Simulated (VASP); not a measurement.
# LiO (P6_3/mmc) in VASP: further runs

The runs below take LiO through single point, relaxation of cell and atoms, with PBE.

All numbers are computed with VASP 6.6.1; they aren't measurements. Logs are shortened: lines on timing, memory, paths and dates and some standing lists are left out, and cuts for length are marked.

### Step 1. The crystal as given

The structure is hexagonal, space group P6_3/mmc (No. 194). Conventional cell: a = 2.590 Å, b = 2.590 Å, c = 5.533 Å, α = 90.00°, β = 90.00°, γ = 120.00°. Li (site symmetry -3m) is surrounded by 6 O at 2.04 Å. O (site symmetry -6m2) has 6 Li at 2.04 Å as nearest neighbours.

The cell was built by a generator and needn't be a form met in nature.

### Step 2. Single point, PBE

File INCAR:

```
SYSTEM = LiO
ALGO = Fast
EDIFF = 1E-6
ENCUT = 520
GGA = PE
ISIF = 2
ISMEAR = 0
LASPH = .TRUE.
LCHARG = .FALSE.
LREAL = .FALSE.
LWAVE = .FALSE.
NBANDS = 17
NELM = 60
PREC = Accurate
SIGMA = 0.1
```

File KPOINTS:

```
k-points
0
G
  21 21 8
  0 0 0
```

File POSCAR:

```
LiO
1.0
    2.5896503193      0.0000000000      0.0000000000
   -1.2948251596      2.2427029634      0.0000000000
    0.0000000000      0.0000000000      5.5330215175
Li O
2 2
Direct
    0.0000000000      0.0000000000      0.0000000000
    0.0000000000      0.0000000000      0.5000000000
    0.3333333333      0.6666666667      0.7500000000
    0.6666666667      0.3333333333      0.2500000000
```

Potentials or basis: VASP PAW PBE potentials, release 64 (Li_sv, O).

The run is started by

```bash
cat potpaw_PBE.64/Li_sv/POTCAR potpaw_PBE.64/O/POTCAR > POTCAR
mpirun -np 1 vasp_std > vasp.out
```

OUTCAR:

```text
SYSTEM = LiO
   EDIFF = 1E-6
   ENCUT = 520
   GGA = PE
   ISIF = 2
   ISMEAR = 0
   LASPH = .TRUE.
   LREAL = .FALSE.
   NELM = 60
   PREC = Accurate

 ion  position               nearest neighbor table
   1  0.000  0.000  0.000-   3 2.04   4 2.04   3 2.04   4 2.04   4 2.04   3 2.04
   2  0.000  0.000  0.500-   3 2.04   4 2.04   3 2.04   4 2.04   4 2.04   3 2.04
   3  0.333  0.667  0.750-   1 2.04   2 2.04   1 2.04   2 2.04   1 2.04   2 2.04
   4  0.667  0.333  0.250-   1 2.04   2 2.04   1 2.04   2 2.04   1 2.04   2 2.04

  LATTYP: Found a hexagonal cell.
 ALAT       =     2.5896503193
 C/A-ratio  =     2.1365902092

  Lattice vectors:

 A1 = (   2.5896503193,   0.0000000000,   0.0000000000)
 A2 = (  -1.2948251596,   2.2427029634,   0.0000000000)
 A3 = (   0.0000000000,   0.0000000000,   5.5330215175)

Analysis of symmetry for initial positions (statically):
=====================================================================
 Subroutine PRICEL returns:
 Original cell was already a primitive cell.

 Routine SETGRP: Setting up the symmetry group for a
 hexagonal supercell.

 Subroutine GETGRP returns: Found 24 space group operations
 (whereof 12 operations were pure point group operations)
 out of a pool of 24 trial point group operations.

The static configuration has the point symmetry D_3d.
 The point group associated with its full space group is D_6h.

Analysis of symmetry for dynamics (positions and initial velocities):
=====================================================================
 Subroutine PRICEL returns:
 Original cell was already a primitive cell.

 Routine SETGRP: Setting up the symmetry group for a
 hexagonal supercell.

 Subroutine GETGRP returns: Found 24 space group operations
 (whereof 12 operations were pure point group operations)
 out of a pool of 24 trial point group operations.

The dynamic configuration has the point symmetry D_3d.
 The point group associated with its full space group is D_6h.

 Subroutine INISYM returns: Found 24 space group operations
 (whereof 12 operations are pure point group operations),
 and found     1 'primitive' translations

----------------------------------------------------------------------------------------

                                     Primitive cell

  volume of cell :      32.1348

  direct lattice vectors                    reciprocal lattice vectors
     2.589650319  0.000000000  0.000000000     0.386152521  0.222945262  0.000000000
    -1.294825160  2.242702963  0.000000000     0.000000000  0.445890524  0.000000000
     0.000000000  0.000000000  5.533021517     0.000000000  0.000000000  0.180733076

  length of vectors
     2.589650319  2.589650319  5.533021517     0.445890524  0.445890524  0.180733076

  position of ions in fractional coordinates (direct lattice)
     0.000000000  0.000000000  0.000000000
     0.000000000  0.000000000  0.500000000
     0.333333333  0.666666667  0.750000000
     0.666666667  0.333333333  0.250000000

  ion indices of the primitive-cell ions
   primitive index   ion index
                 1           1
                 2           2
                 3           3
                 4           4

----------------------------------------------------------------------------------------

 KPOINTS: k-points

Automatic generation of k-mesh.
 Grid dimensions read from file:
 generate k-points for:   21   21    8

 Generating k-lattice:

  Cartesian coordinates                     Fractional coordinates (reciprocal lattice)
     0.018388215  0.010616441  0.000000000     0.047619048  0.000000000  0.000000000
     0.000000000  0.021232882  0.000000000     0.000000000  0.047619048  0.000000000
     0.000000000  0.000000000  0.022591635     0.000000000  0.000000000  0.125000000

  Length of vectors
     0.021232882  0.021232882  0.022591635

  Shift w.r.t. Gamma in fractional coordinates (k-lattice)
     0.000000000  0.000000000  0.000000000

 Subroutine IBZKPT returns following result:
 ===========================================

 Found    240 irreducible k-points:

 Following reciprocal coordinates:
            Coordinates               Weight
  0.000000  0.000000  0.000000      1.000000
  0.047619 -0.000000  0.000000      6.000000
  0.095238 -0.000000  0.000000      6.000000
  0.142857 -0.000000  0.000000      6.000000
  0.190476 -0.000000  0.000000      6.000000
  0.238095 -0.000000  0.000000      6.000000
[... 16 lines left out ...]
  0.142857  0.095238  0.000000     12.000000
  0.190476  0.095238  0.000000     12.000000
 [... further k-points ...]
   k-points           NKPTS =    240   k-points in BZ     NKDIM =    240   number of bands    NBANDS=     17
   number of dos      NEDOS =    301   number of ions     NIONS =      4
   total plane-waves  NPLWV =  16800
   dimension x,y,z NGX =    20 NGY =   20 NGZ =   42
   dimension x,y,z NGXF=    40 NGYF=   40 NGZF=   84
   ions per type =               2   2
   NGX,Y,Z   is equivalent  to a cutoff of  12.84, 12.84, 12.62 a.u.
   NGXF,Y,Z  is equivalent  to a cutoff of  25.68, 25.68, 25.24 a.u.
 SYSTEM =  LiO
   PREC   = accura    normal or accurate (medium, high low for compatibility)
   ISTART =      0    job   : 0-new  1-cont  2-samecut
   ICHARG =      2    charge: 1-file 2-atom 10-const
   ISPIN  =      1    spin polarized calculation?
   LNONCOLLINEAR =      F non collinear calculations
   LSORBIT =      F    spin-orbit coupling
   LASPH  =      T    aspherical Exc in radial PAW
   ENCUT  =  520.0 eV  38.22 Ry    6.18 a.u.   4.82  4.82 10.29*2*pi/ulx,y,z
   NELM   =     60;   NELMIN=  2; NELMDL= -5     # of ELM steps
   EDIFF  = 0.1E-05   stopping-criterion for ELM
   LREAL  =      F    real-space projection
   EDIFFG = 0.1E-04   stopping-criterion for IOM
   NSW    =      0    number of steps for IOM
   IBRION =     -1    ionic relax: 0-MD 1-quasi-New 2-CG
   NFREE  =      0    steps in history (QN), initial steepest desc. (CG)
   ISIF   =      2    stress and relaxation
   ISYM   =      2    0-nonsym 1-usesym 2-fastsym
   POTIM  = 0.5000    time-step for ionic-motion
   TEBEG  =    0.0;   TEEND  =   0.0 temperature during run
   PSTRESS=    0.0 pullay stress
   NELECT =      18.0000    total number of electrons
   NUPDOWN=      -1.0000    fix difference up-down
   EMIN   =  10.00;   EMAX   =-10.00  energy-range for DOS
   EFERMI =   0.00;   METHOD = LEGACY
   ISMEAR =     0;   SIGMA  =   0.10  broadening in eV -4-tet -1-fermi 0-gaus
   EFERMI_NEDOS =   21; number of points for ismear=-14 and -15
   IALGO  =     68    algorithm
   IMIX   =      4    mixing-type and parameters
     AMIX     =   0.40;   BMIX     =  1.00
     AMIX_MAG =   1.60;   BMIX_MAG =  1.00
  volume/ion in A,a.u.               =       8.03        54.21
  Fermi-wavevector in a.u.,A,eV,Ry     =   1.349503  2.550191 24.778371  1.821159
  Thomas-Fermi vector in A             =   2.477085
   LORBIT       =      0    0 simple, 1 ext, 2 COOP (PROOUT), +10 PAW based schemes
   GGA     = PE    functional components
   LHFCALC =     F    Hartree Fock is set to
   AEXX    =    0.0000 exact exchange contribution
   IVDW    =     0    specifies the selected vdW correction
   LEPSILON=     F    determine dielectric tensor
   LRPA    =     F    only Hartree local field effects (RPA)
 non-spin polarized calculation
 RMM-DIIS sequential band-by-band and
 Gauss-broadening in eV      SIGMA  =   0.10
  energy-cutoff  :      520.00
  volume of cell :       32.13
 maximum number of plane-waves:       894
 NGX is ok and might be reduce to    20
   NGX =  9   NGY =  9   NGZ = 21

 number of electron      17.9999978 magnetization

 Free energy of the ion-electron system (eV)
  ---------------------------------------------------
  ext. energy  EPLUGINS =         0.00000000
  ---------------------------------------------------
  free energy    TOTEN  =       -17.68417629 eV

  energy without entropy =      -17.66862855  energy(sigma->0) =      -17.67640242

 E-fermi :   1.1386     XC(G=0): -10.4399

 val. band max:        1.1361906681   @ k =   0.2857   0.0952   0.3750
 cond. band min:       1.1403599610   @ k =   0.1905   0.1429   0.3750
 fundamental gap:      0.0041692929
 Fermi energy:         1.1386246092

 k-point     1 :       0.0000    0.0000    0.0000
  band No.  band energies     occupation
      1     -41.2319      2.00000
      2     -41.1990      2.00000
      3     -16.0124      2.00000
      4     -15.7896      2.00000
      5      -2.1501      2.00000
      6       0.0396      2.00000
[... 9 lines left out ...]
     16      22.3193      0.00000
     17      22.3194      0.00000

 k-point     2 :       0.0476   -0.0000    0.0000
  band No.  band energies     occupation
      1     -41.2301      2.00000
      2     -41.1973      2.00000
      3     -15.9874      2.00000
      4     -15.7621      2.00000
      5      -2.1320      2.00000
      6       0.0567      2.00000
[... 9 lines left out ...]
     16      22.3185      0.00000
     17      22.3306      0.00000

 k-point     3 :       0.0952   -0.0000    0.0000
  band No.  band energies     occupation
      1     -41.2245      2.00000
      2     -41.1922      2.00000
      3     -15.9137      2.00000
      4     -15.6806      2.00000
      5      -2.0778      2.00000
      6       0.1057      2.00000
[... 9 lines left out ...]
     16      22.3137      0.00000
     17      22.3156      0.00000

 k-point     4 :       0.1429   -0.0000    0.0000
  band No.  band energies     occupation
      1     -41.2156      2.00000
      2     -41.1843      2.00000
      3     -15.7945      2.00000
      4     -15.5498      2.00000
      5      -1.9884      2.00000
      6       0.1808      2.00000
[... 9 lines left out ...]
     16      21.9517      0.00000
     17      22.3590      0.00000
[... 343 lines left out ...]
      1     -41.2106      2.00000
      2     -41.1799      2.00000
      3     -15.7250      2.00000
      4     -15.4746      2.00000
      5      -1.9347      2.00000
      6       0.2215      2.00000
[... 9 lines left out ...]
     16      21.1696      0.00000
     17      22.3183      0.00000

 k-point    23 :       0.1429    0.0952    0.0000
  band No.  band energies     occupation
      1     -41.1998      2.00000
      2     -41.1703      2.00000
      3     -15.5701      2.00000
      4     -15.3083      2.00000
      5      -1.8119      2.00000
      6       0.1289      2.00000
[... 9 lines left out ...]
     16      20.2134      0.00000
     17      22.5870      0.00000

 k-point    24 :       0.1905    0.0952    0.0000
  band No.  band energies     occupation
      1     -41.1876      2.00000
      2     -41.1595      2.00000
      3     -15.3858      2.00000
      4     -15.1138      2.00000
      5      -1.6592      2.00000
      6      -0.4778      2.00000
[... 9 lines left out ...]
     16      19.5305      0.00000
     17      21.0158      0.00000

 [... further k-points ...]
[... 5 lines left out ...]
  --------------------------------------------------------------------------------------
  -------------------------------------------------------------------------------------
  Total       -0.0529209     -0.0529209     -0.0530642     -0.0000000      0.0000000      0.0000000
  in kB       -2.6385314     -2.6385314     -2.6456803     -0.0000000      0.0000000      0.0000000
  external PRESSURE =      -2.6409143 kB  Pullay stress =       0.0000000 kB

 VOLUME and BASIS-vectors are now :
 -----------------------------------------------------------------------------
  energy-cutoff  :      520.00
  volume of cell :       32.13
      direct lattice vectors                 reciprocal lattice vectors
     2.589650319  0.000000000  0.000000000     0.386152521  0.222945262  0.000000000
    -1.294825160  2.242702963  0.000000000     0.000000000  0.445890524  0.000000000
     0.000000000  0.000000000  5.533021517     0.000000000  0.000000000  0.180733076

 POSITION                                       TOTAL-FORCE (eV/Angst)
 -----------------------------------------------------------------------------------
      0.00000      0.00000      0.00000        -0.000000      0.000000      0.000000
      0.00000      0.00000      2.76651        -0.000000      0.000000      0.000000
     -0.00000      1.49514      4.14977        -0.000000      0.000000      0.000000
      1.29483      0.74757      1.38326         0.000000     -0.000000     -0.000000
 -----------------------------------------------------------------------------------
    total drift:                                0.000000     -0.000000      0.000000

  FREE ENERGIE OF THE ION-ELECTRON SYSTEM (eV)
  ---------------------------------------------------
  free  energy   TOTEN  =       -17.6841762898 eV

  energy  without entropy=      -17.6686285519  energy(sigma->0) =      -17.67640242
```

It took 1.7 min on 1 thread of Intel Xeon Platinum 8488C (Sapphire Rapids), shared host; peak memory 0.21 GiB.

Results:

```yaml
Free_energy: -17.6842 eV
Band_gap_on_the_k_mesh: none (metal or under the smearing width)
```

Levels at points of the mesh, in eV from the Fermi level:
| k point | band 5 | band 6 | band 7 | band 8 | band 9 | band 10 | band 11 | band 12 | band 13 | band 14 |
| --- | --- | --- | --- | --- | --- | --- | --- | --- | --- | --- |
| (0.00, 0.00, 0.00) | -3.29 | -1.10 | 0.84 | 0.84 | 0.92 | 0.92 | 9.03 | 12.06 | 14.09 | 18.43 |
| (0.00, 0.00, 0.50) | -2.31 | -2.31 | 0.88 | 0.88 | 0.88 | 0.88 | 10.72 | 10.72 | 15.13 | 15.13 |

Caveat: the cutoff is under 1.25 times the usual one of these potentials, so pressure, stress and relaxed cells hold a basis-set (Pulay) error.

### Step 3. Relaxation of cell and atoms, PBE

This run uses another cell than the first one, of 8.05 Å³/atom, 1.002 times its volume.

File INCAR:

```
SYSTEM = LiO
PREC     = Accurate       ! precision mode
ENCUT    = 600            ! plane-wave cutoff, eV
EDIFF    = 1E-7           ! SCF threshold, eV
ISMEAR   = 0              ! smearing method
SIGMA    = 0.1            ! smearing width, eV
LREAL    = .FALSE.        ! projectors in reciprocal space
LASPH    = .TRUE.         ! aspherical terms in the spheres
NELM     = 60             ! most SCF steps
ALGO     = Fast           ! electronic algorithm
ISIF     = 3              ! what is computed and relaxed
LWAVE    = .FALSE.        ! write WAVECAR
LCHARG   = .FALSE.        ! write CHGCAR
GGA      = PE             ! functional
IBRION   = 2              ! ionic algorithm
NSW      = 100            ! ionic steps
EDIFFG   = -0.01          ! ionic threshold
```

File KPOINTS:

```
Automatic mesh
0
G
  21 21 8
  0 0 0
```

File POSCAR:

```
LiO
1.0
    2.5916410542      0.0000000000      0.0000000000
   -1.2958205271      2.2444269905      0.0000000000
    0.0000000000      0.0000000000      5.5375959626
Li O
2 2
Direct
    0.0000000000      0.0000000000      0.0000000000
    0.0000000000      0.0000000000      0.5000000000
    0.3333333333      0.6666666667      0.7500000000
    0.6666666667      0.3333333333      0.2500000000
```

Potentials or basis: VASP PAW PBE potentials, release 64 (Li_sv, O).

The run is started by

```bash
cat potpaw_PBE.64/Li_sv/POTCAR potpaw_PBE.64/O/POTCAR > POTCAR
mpirun -np 1 vasp_std > vasp.out
```

It took 5.8 min on 1 thread of Intel Xeon Platinum 8488C (Sapphire Rapids), shared host; peak memory 0.24 GiB.

Results (log left out):

| Property | Result |
| --- | --- |
| Free energy | -17.6876 eV |
| Relaxed volume | 7.98 Å³/atom |
| Relaxed cell | a = 2.584 Å, b = 2.584 Å, c = 5.520 Å, α = 90.00°, β = 90.00°, γ = 120.00° |
| Space group after relaxing (to 0.05 Å) | P6_3/mmc (No. 194) |
| Energy gained by relaxing | 0.2 meV/atom |
| Ionic steps | 4 |
| Pressure after relaxing | 0.0 GPa |
| Band gap on the k mesh | none (metal or under the smearing width) |

Stress tensor (GPa, compression positive):
```
-0.08  0.00  0.00
 0.00 -0.08  0.00
 0.00  0.00  0.13
```

Step by step:
| step | energy change (eV) | largest force (eV/Å) | pressure (GPa) | volume (Å³) |
| --- | --- | --- | --- | --- |
| 1 | 0.0000 | 0.0000 | -0.76 | 32.21 |
| 2 | -0.0006 | 0.0000 | -0.29 | 32.03 |
| 3 | -0.0006 | 0.0000 | 0.12 | 31.87 |
| 4 | -0.0007 | 0.0000 | -0.01 | 31.92 |

Final structure:
```cif
data_structure
_symmetry_space_group_name_H-M 'P 1'
_symmetry_Int_Tables_number 1
_cell_length_a 2.5842
_cell_length_b 2.5842
_cell_length_c 5.5197
_cell_angle_alpha 90.000
_cell_angle_beta 90.000
_cell_angle_gamma 120.000
_cell_volume 31.92
loop_
_atom_site_label
_atom_site_type_symbol
_atom_site_fract_x
_atom_site_fract_y
_atom_site_fract_z
_atom_site_occupancy
Li1 Li 0.00000 0.00000 0.00000 1
Li2 Li 0.00000 0.00000 0.50000 1
O1 O 0.33333 0.66667 0.75000 1
O2 O 0.66667 0.33333 0.25000 1
```

Levels at points of the mesh, in eV from the Fermi level:
```csv
k point,band 6,band 7,band 8,band 9,band 10,band 11,band 12,band 13
"(0.00, 0.00, 0.00)",-1.11,0.85,0.85,0.93,0.93,9.10,12.13,14.17
"(0.00, 0.00, 0.50)",-2.32,0.89,0.89,0.89,0.89,10.79,10.79,15.19
```

Caveat: the cutoff is under 1.25 times the usual one of these potentials, so pressure, stress and relaxed cells hold a basis-set (Pulay) error.

### Step 4. Single point, PBE

This run uses another cell than the first one, of 9.26 Å³/atom, 1.153 times its volume.

File INCAR:

```
PREC = Accurate
ENCUT = 520
EDIFF = 1E-7
ISMEAR = 0
SIGMA = 0.1
LREAL = False
LASPH = True
NELM = 80
ALGO = Normal
ISIF = 2
LWAVE = False
LCHARG = False
GGA = PE
NBANDS = 17
```

File KPOINTS:

```
Automatic mesh
0
Gamma
  6 6 4
```

File POSCAR:

```
LiO
1.0
    2.9610000000      0.0000000000      0.0000000000
   -1.4805000000      2.5643012200      0.0000000000
    0.0000000000      0.0000000000      4.8785128900
Li O
2 2
Direct
    0.0000000000      0.0000000000      0.0000000000
    0.0000000000      0.0000000000      0.5000000000
    0.3333333300      0.6666666700      0.7500000000
    0.6666666700      0.3333333300      0.2500000000
```

The run is started by

```bash
cat potpaw_PBE.64/Li_sv/POTCAR potpaw_PBE.64/O/POTCAR > POTCAR
mpirun -np 1 vasp_std > vasp.out
```

It took 7.2 s on 1 thread of Intel Xeon Platinum 8488C (Sapphire Rapids), shared host; peak memory 0.14 GiB.

Results (log left out):

```
Free energy            : -17.2835 eV
Band gap on the k mesh : none (metal or under the smearing width)
```

Levels at points of the mesh, in eV from the Fermi level:
```csv
k point,band 5,band 6,band 7,band 8,band 9,band 10,band 11,band 12,band 13,band 14
"(0.00, 0.00, 0.00)",-2.52,0.19,0.19,0.39,0.42,0.42,8.62,9.54,15.57,16.91
"(0.50, 0.00, 0.00)",-2.37,-2.29,-1.60,-0.72,-0.21,0.16,10.23,13.96,14.10,14.29
"(0.00, 0.00, 0.50)",-1.20,-1.20,0.30,0.30,0.30,0.30,9.69,9.69,15.63,15.63
"(0.50, 0.00, 0.50)",-2.72,-2.72,-0.42,-0.42,-0.30,-0.30,11.58,11.58,14.63,14.63
```

Caveat: the k mesh is coarse (spacing up to 0.41 Å⁻¹), so the values aren't converged; the cutoff is under 1.25 times the usual one of these potentials, so pressure, stress and relaxed cells hold a basis-set (Pulay) error.

### Step 5. The runs side by side

```csv
task,cell,k mesh,cutoff (eV),mesh quality,gap on the mesh (eV)
single point,"P6_3/mmc, 8.03 Å³/atom",21 × 21 × 8,520,not flagged,none
relaxation of cell and atoms,relaxed,21 × 21 × 8,600,not flagged,none
single point,"P6_3/mmc, 9.26 Å³/atom",6 × 6 × 4,520,coarse,none
```

Alike in all rows: level PBE; potentials or basis VASP PAW PBE potentials, release 64 (Li_sv, O); no spin polarisation; smearing gaussian 0.1 eV.

Caveats: some runs use coarse meshes; the cutoff is under 1.25 times the usual one of these potentials, so pressure, stress and relaxed cells hold a basis-set (Pulay) error.

Absolute energies hang on the potentials; compare differences alone.
